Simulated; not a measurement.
Level of theory: DFT PBE, scalar-relativistic, plane waves, PAW. Settings: cutoff 420 eV, Γ-centred meshes spaced at most about 0.3 Å⁻¹, and about 0.25 Å⁻¹ or finer for metals (2π included), Gaussian smearing. No spin polarisation.

Temperature and zero-point effects are left out.

Two forms of GaBiSe4 were relaxed alike.

A.

```
CELL_PARAMETERS angstrom
6.04789 0.00000 0.00000
0.00000 3.85523 0.00000
-1.20022 0.00000 7.09314
ATOMIC_POSITIONS crystal
Ga 0.50000 0.50000 0.50000
Bi 0.00000 0.00000 0.00000
Se 0.66208 0.50000 0.11892
Se 0.33792 0.50000 0.88108
Se 0.23375 0.00000 0.38514
Se 0.76625 0.00000 0.61486
```

B.

```
CELL_PARAMETERS angstrom
-2.96700 2.96700 5.40935
2.96700 -2.96700 5.40935
2.96700 2.96700 -5.40935
ATOMIC_POSITIONS crystal
Ga 0.00000 0.00000 0.00000
Bi 0.25000 0.75000 0.50000
Se 0.13003 0.15418 0.50550
Se 0.64868 0.62452 0.49450
Se 0.37548 0.86998 0.02416
Se 0.84582 0.35132 0.97584
```

Problem. Which form is favoured at zero pressure, and by what margin per atom?

Solution. A is lower, by 43 meV/atom. A has space group P2/m (No. 10), 27.6 Å³/atom and no gap on its mesh; B has space group I-4 (No. 82), 31.7 Å³/atom and a gap of 0.07 eV. Counting Se atoms around Bi and Ga (those within 1.25 times the shortest such distance or 1.15 times the sum of covalent radii; a plus sign parts nearer from farther groups), A has Ga 4+2, Bi 6 and B has Ga 4, Bi 4. A holds Se–Se pairs (shortest 2.38 Å); in B the shortest Se–Se distance is 3.79 Å. The denser one is the lower, and pressure would at first widen the difference. Both come from invented guesses. The lowest form computed isn't among them: it has space group P2/c (No. 13), 33.6 Å³/atom and lies 67 meV/atom below the best shown.

These runs have no spin–orbit coupling, which can matter for Bi. Cells relaxed within their symmetry can be saddle points. Some candidate types were left out of the draw beforehand, so a known form may be missing.
